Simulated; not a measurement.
181Ta nuclear quadrupole resonance in Ca2Ta2O7 under strain

Cell: an entry of the Crystallography Open Database (COD), relaxed with PBE at fixed cell and then changed (x and y compressed by 2 %).

```cif
data_structure
_symmetry_space_group_name_H-M 'P 1'
_symmetry_Int_Tables_number 1
_cell_length_a 7.2597
_cell_length_b 7.2597
_cell_length_c 7.1860
_cell_angle_alpha 60.335
_cell_angle_beta 60.335
_cell_angle_gamma 59.330
_cell_volume 267.75
loop_
_atom_site_label
_atom_site_type_symbol
_atom_site_fract_x
_atom_site_fract_y
_atom_site_fract_z
_atom_site_occupancy
Ca1 Ca 0.62500 0.62500 0.62500 1
Ca2 Ca 0.12500 0.62500 0.62500 1
Ca3 Ca 0.62500 0.62500 0.12500 1
Ca4 Ca 0.62500 0.12500 0.62500 1
Ta5 Ta 0.12500 0.12500 0.12500 1
Ta6 Ta 0.62500 0.12500 0.12500 1
Ta7 Ta 0.12500 0.12500 0.62500 1
Ta8 Ta 0.12500 0.62500 0.12500 1
O9 O 0.50000 0.50000 0.50000 1
O10 O 0.75000 0.75000 0.75000 1
O11 O 0.80547 0.19453 0.19453 1
O12 O 0.44453 0.05547 0.44453 1
O13 O 0.19453 0.80547 0.80547 1
O14 O 0.05547 0.44453 0.05547 1
O15 O 0.19453 0.80547 0.19453 1
O16 O 0.44453 0.44453 0.05547 1
O17 O 0.80547 0.19453 0.80547 1
O18 O 0.05547 0.05547 0.44453 1
O19 O 0.44453 0.05547 0.05547 1
O20 O 0.19453 0.19453 0.80547 1
O21 O 0.05547 0.44453 0.44453 1
O22 O 0.80547 0.80547 0.19453 1
```

Atoms are numbered from 1 in the order listed; like atoms form one site, named after its first atom.

Method: Kohn–Sham DFT, PBE, plane waves and PAW, scalar-relativistic, 420 eV cutoff, Γ-centred 4×4×4 k-points, Fermi–Dirac smearing 0.02 eV.

181Ta: I = 7/2, Q = 3170 mb (year-2017 value). Static lattice, zero field.

Problem. At which frequencies do the 181Ta NQR lines lie?

Solution. For I = 7/2 and η = 0 the lines are |C_Q|/14 times 1, 2 and 3; η shifts the lowest up most. At large η the states mix, and weaker lines appear at sums of the main ones; lines under 5 % of the strongest are left out.

```csv
site,atoms,V_zz (10²¹ V/m²),C_Q (MHz),η,line frequencies (MHz)
Ta,"5, 6, 7, 8",11.88,910,0.76,"118.3, 142.6, 183.0, 260.9"
```

Without spin–orbit coupling the gradients at and beside Ta can be off by some per cent, at some sites by more. With these PAW files V_zz is typically within 2 to 3 % of all-electron values, but misses above 10 % occur on Ta. At this changed cell the PBE pressure is 16 GPa. The atoms aren't relaxed in the changed cell (largest force 0.5 eV/Å).

Hardware: 1 thread of Intel Xeon 6975P-C (Granite Rapids) (x86_64; 16 cores open to the job, memory cap 3.0 GiB, no GPU), a shared host with a load of 1.0 a core. Wall time 19 s, CPU time 20 s, peak memory 0.78 GiB.
